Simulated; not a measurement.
Input

```yaml
crystal:
  lattice:
    - [0.0, 3.1443159116, 3.1443159116]
    - [3.1443159116, 0.0, 3.1443159116]
    - [3.1443159116, 3.1443159116, 0.0]
  atoms:
    - { symbol: Zr, position: [0.125, 0.125, 0.125] }
    - { symbol: Zr, position: [0.875, 0.875, 0.875] }
hamiltonian:
  xc: pbe
  pseudopotentials:
    kind: paw
    paw:
      Zr: "pseudopotentials/Zr.paw"
basis:
  ecutwfc: 420
  fft_grid_basis: typed
kpoints:
  mp_grid: { grid: [10, 10, 10], shift: [0, 0, 0] }
magnetization:
  spin_polarized: false
scf:
  occupations: { method: fermi_dirac, width: 0.1 }
  lower_state_search: "off"
output:
  stress: true
```

Terminal output

```
Engine: dft, x86_64-unknown-linux-gnu
Pseudopotentials: kind: paw
Pseudopotential: Zr, paw, valence charge 12, recommended cutoff 420 eV (normal) 
Functional definition: PBE
  parameter kappa = 0.804
  parameter beta = 0.06672455060314922
  exchange = pbe_x(kappa = kappa, mu = beta*pi^2/3)
  correlation = pbe_c(beta = beta)
Crystal: 2 atoms, lattice volume = 62.174 Å³
Basis set: ecut = 420 eV, 1243 PW (Γ)
Bands: 16, of which v1, the nominal top of the filled ones, is band 12 counted from 1 (11 counted from 0)
Symmetry: 48 space group operations
Space group: Fd-3m (ITA 227), of the structure as read, at distance tolerance 4.0e-5 Å
k-points: 47 of 1000
Non-local potential: Zr, projectors of the file, l = 0: 3, l = 1: 2, l = 2: 2, l = 3: 2
PAW form: soft (Blöchl's): semilocal exchange-correlation on the pseudo side does not see the compensation charge
PAW one-centre angular grid: Zr, 590 points (default); XC on 64 Gauss nodes
Initial density: superposition of atomic densities (neutral atoms: chi_scale 0, normalization atom), corrected by the library's trained network
Initial wavefunctions: pseudopotential atomic-orbital guess
Functional: x = pbe(κ = 0.804, μ = 0.2195149727645171), c = pbe(β = 0.06672455060314922)
SCF iter   1: F=—  HF=-8362.946325 eV  |F-HF|=—  |Δ(HF+E_count)|=         —  Δρ=7.77e-3  dr2=3.14e-2  ethr=1.77e-3  ⟨swp⟩=4.5  Hψ=3189  notcnv=0
SCF iter   2: F=—  HF=-8362.945789 eV  |F-HF|=—  |Δ(HF+E_count)|=   5.36e-4  Δρ=4.33e-3  dr2=1.04e-2  ethr=1.31e-4  ⟨swp⟩=1.0  Hψ=1128  notcnv=0
SCF iter   3: F=—  HF=-8362.945621 eV  |F-HF|=—  |Δ(HF+E_count)|=   1.67e-4  Δρ=5.41e-4  dr2=2.41e-4  ethr=4.34e-5  ⟨swp⟩=2.0  Hψ=947  notcnv=0
SCF iter   4: F=—  HF=-8362.945612 eV  |F-HF|=—  |Δ(HF+E_count)|=   9.73e-6  Δρ=1.51e-4  dr2=1.07e-5  ethr=1.01e-6  ⟨swp⟩=2.5  Hψ=1385  notcnv=0
SCF iter   5: F=—  HF=-8362.945617 eV  |F-HF|=—  |Δ(HF+E_count)|=   5.10e-6  Δρ=5.37e-5  dr2=2.62e-6  ethr=4.46e-8  ⟨swp⟩=2.0  Hψ=1295  notcnv=0
SCF iter   6: F=-8362.945618 eV  HF=-8362.945618 eV  |F-HF|=4.91e-8  |Δ(HF+E_count)|=   1.01e-6  Δρ=1.04e-5  dr2=5.12e-8  ethr=4.17e-10  ⟨swp⟩=3.0  Hψ=3025  notcnv=0
SCF 1 converged in 6 iterations: F = -8362.945618 eV  dr2 = 5.12e-8
SCF converged after 6 iterations
Free energy (F): -8362.945618 eV
Harris-Foulkes:  -8362.945618 eV  (|F-HF|=4.91e-8)
Internal energy: -8362.785791 eV  (E = F + TS)
E sigma→0 (E₀):  -8362.865704 eV
Entropy (-TS):   -0.159826 eV (-79.913 meV/atom)
Fermi energy:    9.310551 eV
--- Per-component energies (eV) ---
  E_band       = -300.688208
  E_kinetic    = 666.337058
  E_local      = -1787.197123  (includes V_loc(G=0)·N_el)
  E_nonlocal   = 167.722730
  E_hartree    = 596.886612
  E_xc         = -320.220232
  E_vxc        = -377.938735  (∫ρ·V_xc dr)
  E_paw        = -5910.127357  (= ΣΔE_a)
  E_vpaw       = -163.384053  (= ΣTr[D̂ρ^β])
  E_aug_tail   = 0.000051  (compensation charges beyond the density's cutoff)
  E_ewald      = -1776.187530
  E_smearing   = -0.159826  (= −TS)
  E_closure    = 0.000000  (closes the sum)
  Σ components = -8362.945618   (vs F -8362.945618, Δ=0.00e0)
--- Stress (GPa, compression-positive) ---
        0.007352       0.000000      -0.000000
       -0.000000       0.007352      -0.000000
       -0.000000       0.000000       0.007352
  P = ⅓ Tr σ = 0.0074 GPa (0.074 kbar)
```

Cost: the PBE equation of state behind this (2 atoms in its input) took 2.5 s (wall time) on one thread (processor not recorded). The program was a development build.
